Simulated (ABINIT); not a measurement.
TePd:

```xyz
2
Lattice="0.0000 3.3106 3.3106 3.3106 0.0000 3.3106 3.3106 3.3106 0.0000" Properties=species:S:1:pos:R:3 pbc="T T T"
Pd    0.0000    0.0000    0.0000
Te    1.6553    1.6553    1.6553
```

Measurements of this composition are mostly on another form, of space group No. 194.

Base run:

| Property | Result |
| --- | --- |
| Program | ABINIT 10.8.3 (patched build) |
| Functional | LDA |
| Potentials or basis | PseudoDojo NC SR LDA v0.4.1 standard |
| Cutoff | 1116 eV |
| k mesh | 5 × 5 × 5 |
| Occupations | fermi-dirac, width 0.05 eV |
| Spin | no spin polarisation |

Its results: band gap on the k mesh none (metal or under the smearing width); pressure -12.4 GPa.

The run is repeated on the same cell with these changes: functional from LDA to PBEsol; potentials or basis from PseudoDojo NC SR LDA v0.4.1 standard to unnamed-code PAW PBE default generated set, frozen core; cutoff from 1116 eV to 381 eV. What comes out?

Band gap on the k mesh none (metal or under the smearing width); pressure -11.2 GPa.

Caveats: the PAW data sets were made with another functional, which shifts forces and pressure a little (some runs).

Not every run made on this cell is shown here.

Wall time of the runs with 2 atoms in the input: PBEsol single point, 32 s on one thread of Intel Xeon 6975P-C (Granite Rapids); LDA single point, 65 s on one thread of Arm Neoverse V1. Launch command: `abinit run.abi > log 2>&1`. This isn't a like-for-like benchmark. The hosts were shared with other jobs, which can slow a run.
